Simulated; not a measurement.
Computed with DFT PBE, scalar-relativistic, plane waves, PAW. All cells share a 420 eV cutoff and Γ-centred k meshes spaced about 0.3 Å⁻¹ or finer (0.25 for metals, 2π included). No spin polarisation.

This relaxed Rb₃Sc₂N₃ cell comes from a structure search over trial cells.

```
CELL_PARAMETERS angstrom
4.27518 -0.00035 0.00861
-0.00089 4.27499 0.00317
-0.24496 -0.08455 14.63499
ATOMIC_POSITIONS crystal
Rb 0.00284 0.50043 0.29088
Rb 0.99716 0.49957 0.70912
Rb 0.50000 0.00000 0.00000
Sc 0.00000 0.00000 0.50000
Sc 0.50000 0.50000 0.50000
N 0.50305 0.00103 0.55394
N 0.49695 0.99897 0.44606
N 0.00000 0.50000 0.50000
```

Wave vectors count in units of this cell's reciprocal vectors.

Problem. Is this structure dynamically stable?

Solution. No. The phonons at Γ go imaginary, to 118i cm⁻¹ at q = (0.00, 0.00, 0.00). (Phonon run: 8×8×2 k mesh, Gaussian smearing of 0.10 eV.) A kick in a repeat of the cell lowered it by 5 meV/atom on a coarse mesh, into Pm, which no converged run confirmed. Rb on a site of symmetry 1 has 1 N at 3.06 Å, 4 Sc at 3.70–3.77 Å and 4 N at 3.74–3.82 Å; Rb on a site of symmetry -1 has 4 Rb at 4.27–4.28 Å; Sc on its first site is surrounded by 2 N at 2.14 Å, 4 N at 2.28 Å, 4 Sc at 3.02 Å and 4 Rb at 3.72–3.74 Å; N on a site of symmetry 1 is surrounded by 1 N at 1.58 Å and 4 Sc at 2.28 Å; 2 more sites not described.

Phonons of metals hang on the k mesh and the smearing.

Wall-clock times, where recorded: PBE cell relaxation (8 atoms), 6.3 min on one thread; PBE phonon run, 15 min on 3 threads. They ran on Arm Neoverse N1. Launch command of the longer: `dft run input.yaml --threads 3 --pin off --max-ram 7680MiB --backend cpu --events-out ev --progress --plain --runs-dir out`. The times give a sense of scale, and aren't a controlled comparison. The hosts were shared with other jobs. The program was a development build.
